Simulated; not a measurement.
Theory: DFT PBE, scalar-relativistic, plane waves, PAW. Settings: cutoff 420 eV, Γ-centred meshes spaced at most about 0.3 Å⁻¹, and about 0.25 Å⁻¹ or finer for metals (2π included), Gaussian smearing. No spin polarisation.

These are static total energies at zero pressure.

Two relaxed structures of In2Ga3N5:

A.

```xyz
10
Lattice="-1.5922 1.5922 11.0549 1.5922 -1.5922 11.0549 1.5922 1.5922 -11.0549" Properties=species:S:1:pos:R:3 pbc="T T T"
In    0.0000    0.0000   15.3436
In    0.0000    0.0000    6.7662
Ga    0.0000    0.0000   20.0771
Ga    0.0000    0.0000   11.0549
Ga    0.0000    0.0000    2.0327
N     0.0000    0.0000   13.0721
N     0.0000    0.0000    4.2444
N     0.0000    0.0000   17.8654
N     0.0000    0.0000    9.0377
N     0.0000    0.0000    0.0000
```

B.

```xyz
10
Lattice="-1.5869 1.5869 11.1487 1.5869 -1.5869 11.1487 1.5869 1.5869 -11.1487" Properties=species:S:1:pos:R:3 pbc="T T T"
In    0.0000    0.0000    8.8705
In    0.0000    0.0000   13.4269
Ga    0.0000    0.0000   17.7501
Ga    0.0000    0.0000    0.0000
Ga    0.0000    0.0000    4.5472
N     0.0000    0.0000   15.7210
N     0.0000    0.0000    6.5763
N     0.0000    0.0000   20.0230
N     0.0000    0.0000   11.1487
N     0.0000    0.0000    2.2744
```

**Question.** Which arrangement of the elements on these sites is preferred, and by what margin?

**Answer.** A is lower, by 33 meV/atom. The two share one framework of sites and differ in which element sits where. A has In and Ga ordered on rock salt sites, space group I4/mmm (No. 139), 11.2 Å³/atom and a gap of 0.37 eV on its mesh; B has In and Ga ordered on rock salt sites, space group I4/mmm (No. 139), 11.2 Å³/atom and no gap. Counting N atoms around Ga and In (those within 1.25 times the shortest such distance or 1.15 times the sum of covalent radii, 1.27 where that leaves under three; a plus sign parts nearer from farther groups; a slash parts the counts of unlike sites), A has In 5+1, Ga 2+4/6 and B has In 6, Ga 1+5/6. Even the lower one lies +0.21 eV/atom against the reference forms of the elements (uncorrected), so neither is stable at this level. Both come from invented guesses.

Kohn–Sham gaps at this level usually fall short of measured ones. The zero gap of I4/mmm at 11.2 Å³/atom may come from the functional, which often closes small gaps.
